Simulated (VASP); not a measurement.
# MgB2 (P6_3/mmc) in VASP: further runs

The runs below take MgB2 through single point, relaxation of cell and atoms, with PBE.

Everything below comes from runs of VASP 6.6.1. Logs are shortened: lines on timing, memory, paths and dates and some standing lists are left out, and cuts for length are marked.

## 1. The structure

Symmetry: P6_3/mmc, No. 194, hexagonal system. The conventional cell has a = 3.960 Å, b = 3.960 Å, c = 4.593 Å, α = 90.00°, β = 90.00°, γ = 120.00°. Mg (site symmetry -6m2) is surrounded by 11 B at 2.29 to 2.56 Å. B (site symmetry -3m) is surrounded by 8 B at 2.30 to 2.56 Å and 6 Mg at 2.56 Å. B (site symmetry -6m2) has 5 Mg at 2.29 to 2.30 Å and 6 B at 2.56 Å as nearest neighbours.

The cell was built by a generator and needn't be a form met in nature.

## 2. Single point, PBE (species swapped into the Dy2Tl type (P6_3/mmc, No. 194))

The input, INCAR:

```
SYSTEM = MgB2
PREC = Accurate ; ENCUT = 520
EDIFF = 1E-7 ; ISMEAR = 0
SIGMA = 0.1 ; LREAL = .False.
LASPH = .True. ; NELM = 100
ALGO = Fast ; ISIF = 2
LWAVE = .False. ; LCHARG = .True.
GGA = PE ; LELF = .True.
LVHAR = .True. ; NBANDS = 17
```

The input, KPOINTS:

```
Automatic mesh
0
Gamma
  12 12 8
  0 0 0
```

The input, POSCAR:

```
MgB2
1.0
    3.9589321042      0.0000000030      0.0000000000
   -1.9794660547      3.4285357726      0.0000000000
    0.0000000000      0.0000000000      4.5949763796
Mg B
2 4
Direct
    0.3333333333      0.6666666667      0.2500000000
    0.6666666667      0.3333333333      0.7500000000
    0.0000000000      0.0000000000      0.0000000000
    0.0000000000      0.0000000000      0.5000000000
    0.3333333333      0.6666666667      0.7500000000
    0.6666666667      0.3333333333      0.2500000000
```

Potentials or basis: VASP PAW PBE potentials, release 64 (Mg, B).

The run is started by

```bash
> cat potpaw_PBE.64/Mg/POTCAR potpaw_PBE.64/B/POTCAR > POTCAR
> mpirun -np 1 vasp_std > vasp.out
```

OUTCAR:

```text
SYSTEM = MgB2
   PREC = Accurate
   ENCUT = 520
   EDIFF = 1E-7
   ISMEAR = 0
   LREAL = .False.
   LASPH = .True.
   NELM = 100
   ISIF = 2
   GGA = PE

 ion  position               nearest neighbor table
   1  0.333  0.667  0.250-   6 2.29   6 2.29   6 2.29   5 2.30   5 2.30   3 2.56   4 2.56   4 2.56
                             3 2.56   4 2.56   3 2.56   2 3.24   2 3.24   2 3.24   2 3.24   2 3.24
   2  0.667  0.333  0.750-   5 2.29   5 2.29   5 2.29   6 2.30   6 2.30   3 2.56   4 2.56   3 2.56
                             4 2.56   3 2.56   4 2.56   1 3.24   1 3.24   1 3.24   1 3.24   1 3.24
   3  0.000  0.000  0.000-   1 2.56   2 2.56   2 2.56   1 2.56   2 2.56   1 2.56
   4  0.000  0.000  0.500-   1 2.56   2 2.56   2 2.56   1 2.56   2 2.56   1 2.56
   5  0.333  0.667  0.750-   2 2.29   2 2.29   2 2.29   1 2.30   1 2.30
   6  0.667  0.333  0.250-   1 2.29   1 2.29   1 2.29   2 2.30   2 2.30

  LATTYP: Found a hexagonal cell.
 ALAT       =     3.9589321042
 C/A-ratio  =     1.1606605667

  Lattice vectors:

 A1 = (   3.9589321042,   0.0000000030,   0.0000000000)
 A2 = (  -1.9794660547,   3.4285357726,   0.0000000000)
 A3 = (   0.0000000000,   0.0000000000,   4.5949763796)

Analysis of symmetry for initial positions (statically):
=====================================================================
 Subroutine PRICEL returns:
 Original cell was already a primitive cell.

 Routine SETGRP: Setting up the symmetry group for a
 hexagonal supercell.

 Subroutine GETGRP returns: Found 24 space group operations
 (whereof 12 operations were pure point group operations)
 out of a pool of 24 trial point group operations.

The static configuration has the point symmetry D_3d.
 The point group associated with its full space group is D_6h.

Analysis of symmetry for dynamics (positions and initial velocities):
=====================================================================
 Subroutine PRICEL returns:
 Original cell was already a primitive cell.

 Routine SETGRP: Setting up the symmetry group for a
 hexagonal supercell.

 Subroutine GETGRP returns: Found 24 space group operations
 (whereof 12 operations were pure point group operations)
 out of a pool of 24 trial point group operations.

The dynamic configuration has the point symmetry D_3d.
 The point group associated with its full space group is D_6h.

 Subroutine INISYM returns: Found 24 space group operations
 (whereof 12 operations are pure point group operations),
 and found     1 'primitive' translations

----------------------------------------------------------------------------------------

                                     Primitive cell

  volume of cell :      62.3692

  direct lattice vectors                    reciprocal lattice vectors
     3.958932104  0.000000003  0.000000000     0.252593369  0.145834850  0.000000000
    -1.979466055  3.428535773  0.000000000    -0.000000000  0.291669700  0.000000000
     0.000000000  0.000000000  4.594976380     0.000000000  0.000000000  0.217628975

  length of vectors
     3.958932104  3.958932104  4.594976380     0.291669700  0.291669700  0.217628975

  position of ions in fractional coordinates (direct lattice)
     0.333333333  0.666666667  0.250000000
     0.666666667  0.333333333  0.750000000
     0.000000000  0.000000000  0.000000000
     0.000000000  0.000000000  0.500000000
     0.333333333  0.666666667  0.750000000
     0.666666667  0.333333333  0.250000000

  ion indices of the primitive-cell ions
   primitive index   ion index
                 1           1
                 2           2
                 3           3
                 4           4
                 5           5
                 6           6

----------------------------------------------------------------------------------------

 KPOINTS: Automatic mesh

Automatic generation of k-mesh.
 Grid dimensions read from file:
 generate k-points for:   12   12    8

 Generating k-lattice:

  Cartesian coordinates                     Fractional coordinates (reciprocal lattice)
     0.021049447  0.012152904  0.000000000     0.083333333  0.000000000  0.000000000
    -0.000000000  0.024305808  0.000000000    -0.000000000  0.083333333  0.000000000
     0.000000000  0.000000000  0.027203622     0.000000000  0.000000000  0.125000000

  Length of vectors
     0.024305808  0.024305808  0.027203622

  Shift w.r.t. Gamma in fractional coordinates (k-lattice)
     0.000000000  0.000000000  0.000000000

 Subroutine IBZKPT returns following result:
 ===========================================

 Found     95 irreducible k-points:

 Following reciprocal coordinates:
            Coordinates               Weight
  0.000000  0.000000  0.000000      1.000000
  0.083333  0.000000  0.000000      6.000000
  0.166667 -0.000000  0.000000      6.000000
  0.250000  0.000000  0.000000      6.000000
  0.333333  0.000000  0.000000      6.000000
  0.416667  0.000000  0.000000      6.000000
[... 16 lines left out ...]
  0.250000  0.000000  0.125000     12.000000
  0.333333  0.000000  0.125000     12.000000
 [... further k-points ...]
   k-points           NKPTS =     95   k-points in BZ     NKDIM =     95   number of bands    NBANDS=     17
   number of dos      NEDOS =    301   number of ions     NIONS =      6
   total plane-waves  NPLWV =  32400
   dimension x,y,z NGX =    30 NGY =   30 NGZ =   36
   dimension x,y,z NGXF=    60 NGYF=   60 NGZF=   72
   ions per type =               2   4
   NGX,Y,Z   is equivalent  to a cutoff of  12.60, 12.60, 13.02 a.u.
   NGXF,Y,Z  is equivalent  to a cutoff of  25.20, 25.20, 26.05 a.u.
 SYSTEM =  MgB2
   PREC   = accura    normal or accurate (medium, high low for compatibility)
   ISTART =      0    job   : 0-new  1-cont  2-samecut
   ICHARG =      2    charge: 1-file 2-atom 10-const
   ISPIN  =      1    spin polarized calculation?
   LNONCOLLINEAR =      F non collinear calculations
   LSORBIT =      F    spin-orbit coupling
   LASPH  =      T    aspherical Exc in radial PAW
   ENCUT  =  520.0 eV  38.22 Ry    6.18 a.u.   7.36  7.36  8.54*2*pi/ulx,y,z
   NELM   =    100;   NELMIN=  2; NELMDL= -5     # of ELM steps
   EDIFF  = 0.1E-06   stopping-criterion for ELM
   LREAL  =      F    real-space projection
   EDIFFG = 0.1E-05   stopping-criterion for IOM
   NSW    =      0    number of steps for IOM
   IBRION =     -1    ionic relax: 0-MD 1-quasi-New 2-CG
   NFREE  =      0    steps in history (QN), initial steepest desc. (CG)
   ISIF   =      2    stress and relaxation
   ISYM   =      2    0-nonsym 1-usesym 2-fastsym
   POTIM  = 0.5000    time-step for ionic-motion
   TEBEG  =    0.0;   TEEND  =   0.0 temperature during run
   PSTRESS=    0.0 pullay stress
   NELECT =      16.0000    total number of electrons
   NUPDOWN=      -1.0000    fix difference up-down
   EMIN   =  10.00;   EMAX   =-10.00  energy-range for DOS
   EFERMI =   0.00;   METHOD = LEGACY
   ISMEAR =     0;   SIGMA  =   0.10  broadening in eV -4-tet -1-fermi 0-gaus
   EFERMI_NEDOS =   21; number of points for ismear=-14 and -15
   IALGO  =     68    algorithm
   IMIX   =      4    mixing-type and parameters
     AMIX     =   0.40;   BMIX     =  1.00
     AMIX_MAG =   1.60;   BMIX_MAG =  1.00
  volume/ion in A,a.u.               =      10.39        70.15
  Fermi-wavevector in a.u.,A,eV,Ry     =   1.040219  1.965729 14.722262  1.082056
  Thomas-Fermi vector in A             =   2.174785
   LORBIT       =      0    0 simple, 1 ext, 2 COOP (PROOUT), +10 PAW based schemes
   GGA     = PE    functional components
   LHFCALC =     F    Hartree Fock is set to
   AEXX    =    0.0000 exact exchange contribution
   IVDW    =     0    specifies the selected vdW correction
   LEPSILON=     F    determine dielectric tensor
   LRPA    =     F    only Hartree local field effects (RPA)
 non-spin polarized calculation
 RMM-DIIS sequential band-by-band and
 Gauss-broadening in eV      SIGMA  =   0.10
  energy-cutoff  :      520.00
  volume of cell :       62.37
 maximum number of plane-waves:      1710
 NGX is ok and might be reduce to    30
   NGX = 15   NGY = 15   NGZ = 17

 number of electron      15.9999999 magnetization

 Free energy of the ion-electron system (eV)
  ---------------------------------------------------
  ext. energy  EPLUGINS =         0.00000000
  ---------------------------------------------------
  free energy    TOTEN  =       -21.42829566 eV

  energy without entropy =      -21.42109973  energy(sigma->0) =      -21.42469770

 E-fermi :   5.4238     XC(G=0): -10.8797

 val. band max:        5.3970536981   @ k =   0.3333   0.0833   0.0000
 cond. band min:       5.4324748613   @ k =   0.4167   0.0833   0.0000
 fundamental gap:      0.0354211633
 Fermi energy:         5.4238290888

 k-point     1 :       0.0000    0.0000    0.0000
  band No.  band energies     occupation
      1      -6.9634      2.00000
      2      -1.4108      2.00000
      3      -0.8407      2.00000
      4       2.6663      2.00000
      5       2.6663      2.00000
      6       3.4353      2.00000
[... 9 lines left out ...]
     16      12.8942      0.00000
     17      12.9300      0.00000

 k-point     2 :       0.0833    0.0000    0.0000
  band No.  band energies     occupation
      1      -6.8872      2.00000
      2      -1.3608      2.00000
      3      -0.7694      2.00000
      4       1.6958      2.00000
      5       2.3533      2.00000
      6       3.4239      2.00000
[... 9 lines left out ...]
     16      12.0037      0.00000
     17      13.1385      0.00000

 k-point     3 :       0.1667   -0.0000    0.0000
  band No.  band energies     occupation
      1      -6.6595      2.00000
      2      -1.2366      2.00000
      3      -0.5559      2.00000
      4       0.4463      2.00000
      5       1.8392      2.00000
      6       2.7694      2.00000
[... 9 lines left out ...]
     16      11.6597      0.00000
     17      13.8207      0.00000

 k-point     4 :       0.2500    0.0000    0.0000
  band No.  band energies     occupation
      1      -6.2834      2.00000
      2      -1.3269      2.00000
      3      -0.4411      2.00000
      4      -0.2006      2.00000
      5       1.3857      2.00000
      6       2.1529      2.00000
[... 9 lines left out ...]
     16      11.8321      0.00000
     17      13.9258      0.00000

 k-point     5 :       0.3333    0.0000    0.0000
  band No.  band energies     occupation
      1      -5.7662      2.00000
      2      -2.2247      2.00000
      3      -0.3378      2.00000
      4       0.2952      2.00000
      5       1.0471      2.00000
      6       1.5930      2.00000
[... 9 lines left out ...]
     16      12.3010      0.00000
     17      15.0798      0.00000

 k-point     6 :       0.4167    0.0000    0.0000
  band No.  band energies     occupation
      1      -5.1321      2.00000
      2      -3.2122      2.00000
      3       0.0510      2.00000
      4       0.8400      2.00000
      5       0.9290      2.00000
      6       1.0788      2.00000
[... 9 lines left out ...]
     16      12.6639      0.00000
     17      14.0287      0.00000
[... 281 lines left out ...]
 k-point    21 :       0.0833    0.0000    0.1250
  band No.  band energies     occupation
      1      -6.7912      2.00000
      2      -2.3905      2.00000
      3       0.3591      2.00000
      4       1.7762      2.00000
      5       2.4362      2.00000
      6       3.4430      2.00000
[... 9 lines left out ...]
     16      12.3317      0.00000
     17      13.3278      0.00000

 k-point    22 :       0.1667   -0.0000    0.1250
  band No.  band energies     occupation
      1      -6.5639      2.00000
      2      -2.2010      2.00000
      3       0.2843      2.00000
      4       0.7334      2.00000
      5       1.9272      2.00000
      6       2.7503      2.00000
[... 9 lines left out ...]
     16      11.8952      0.00000
     17      13.2872      0.00000

 k-point    23 :       0.2500    0.0000    0.1250
  band No.  band energies     occupation
      1      -6.1885      2.00000
      2      -1.9361      2.00000
      3      -0.7629      2.00000
      4       0.8486      2.00000
      5       1.4767      2.00000
      6       2.0790      2.00000
[... 9 lines left out ...]
     16      12.0126      0.00000
     17      13.3283      0.00000

 k-point    24 :       0.3333    0.0000    0.1250
  band No.  band energies     occupation
      1      -5.6723      2.00000
      2      -2.2012      2.00000
      3      -1.1925      2.00000
      4       1.0406      2.00000
      5       1.1400      2.00000
      6       1.5455      2.00000
[... 9 lines left out ...]
     16      12.4302      0.00000
     17      13.4083      0.00000

 [... further k-points ...]

------------------------ aborting loop because EDIFF is reached ----------------------------------------

  FORCE on cell =-STRESS in cart. coord.  units (eV):
  Direction    XX          YY          ZZ          XY          YZ          ZX
  --------------------------------------------------------------------------------------
  -------------------------------------------------------------------------------------
  Total       -0.0465872     -0.0465872     -0.0442531      0.0000000     -0.0000000     -0.0000000
  in kB       -1.1967612     -1.1967612     -1.1367992      0.0000000     -0.0000000     -0.0000000
  external PRESSURE =      -1.1767739 kB  Pullay stress =       0.0000000 kB

 VOLUME and BASIS-vectors are now :
 -----------------------------------------------------------------------------
  energy-cutoff  :      520.00
  volume of cell :       62.37
      direct lattice vectors                 reciprocal lattice vectors
     3.958932104  0.000000003  0.000000000     0.252593369  0.145834850  0.000000000
    -1.979466055  3.428535773  0.000000000    -0.000000000  0.291669700  0.000000000
     0.000000000  0.000000000  4.594976380     0.000000000  0.000000000  0.217628975

 POSITION                                       TOTAL-FORCE (eV/Angst)
 -----------------------------------------------------------------------------------
     -0.00000      2.28569      1.14874        -0.000000      0.000000      0.000000
      1.97947      1.14285      3.44623         0.000000     -0.000000      0.000000
      0.00000      0.00000      0.00000        -0.000000      0.000000      0.000000
      0.00000      0.00000      2.29749        -0.000000      0.000000      0.000000
     -0.00000      2.28569      3.44623        -0.000000      0.000000      0.000000
      1.97947      1.14285      1.14874        -0.000000      0.000000      0.000000
 -----------------------------------------------------------------------------------
    total drift:                               -0.000000      0.000000     -0.000000

  FREE ENERGIE OF THE ION-ELECTRON SYSTEM (eV)
  ---------------------------------------------------
  free  energy   TOTEN  =       -21.4282956642 eV

  energy  without entropy=      -21.4210997313  energy(sigma->0) =      -21.42469770
```

It took 62 s on 1 thread of Intel Xeon Platinum 8559C (Emerald Rapids), shared host; peak memory 0.23 GiB.

Results:

```yaml
Free_energy: -21.4283 eV
Pressure: -0.1 GPa
Band_gap_on_the_k_mesh: none (metal or under the smearing width)
```

(Part 1 of 2 ends here.)
